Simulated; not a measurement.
**Structures of Si3Ru: which is lowest?**

Plane-wave DFT with scalar-relativistic PAW potentials, cutoff 420 eV, Γ-centred meshes chosen by cell and gap, Gaussian smearing with energies taken to zero width. Every cell was relaxed (cell and atoms) in a run of its own, within the symmetry of its start. Functional: PBE.

Relaxed structures (starts from databases or built by putting these elements on another compound's sites):
A. R-3c, 8 atoms in the computed cell, a = 4.876 Å, c = 19.541 Å; sites (symmetry × multiplicity) Si .2 × 18, Ru -3. × 6; start: built
B. P6_3/mmc, 8 atoms in the computed cell, a = 5.267 Å, c = 4.569 Å; sites (symmetry × multiplicity) Si mm2 × 6, Ru -6m2 × 2; start: built
C. Pm-3n, 8 atoms in the computed cell, a = 4.774 Å; sites (symmetry × multiplicity) Si -4m.2 × 6, Ru m-3. × 2; start: built
D. I4/mmm, 4 atoms in the computed cell, a = 3.918 Å, c = 7.029 Å; sites (symmetry × multiplicity) Si -4m2 × 4 + 4/mmm × 2, Ru 4/mmm × 2; start: built

**Question.** Rank them by energy. Could pressure change the order?

**Answer.**
| structure | group | E − E(lowest) (meV/atom) | V (Å³/atom) | gap on mesh (eV) |
| --- | --- | --- | --- | --- |
| A | R-3c | 0.0 | 16.76 | 0.00 |
| C | Pm-3n | 23.0 | 13.60 | 0.00 |
| D | I4/mmm | 95 | 13.49 | 0.00 |
| B | P6_3/mmc | 209 | 13.72 | 0.00 |

A is lowest, 23 meV/atom under C. C is denser by 3.16 Å³/atom, so pressure favours it: ΔE/ΔV, with ΔE in eV and 1 eV/Å³ = 160.2 GPa, gives about 1.2 GPa for equal enthalpy if both cells were rigid, a rough figure since the two compress differently. Other structures may lie lower than all of these, and vibrations aren't counted.

Time and hardware: 4 timed runs behind this (PBE cell relaxation; inputs of 4 to 8 atoms) took 13 to 93 s of wall time each, on one thread of Arm Neoverse V1 or Intel Xeon 6975P-C (Granite Rapids). Launch command: `dft run input.yaml --threads 1 --pin off --max-ram 2560MiB --backend cpu --events-out ev --progress --plain --runs-dir out`. The hosts were shared with other jobs. The program was a development build.
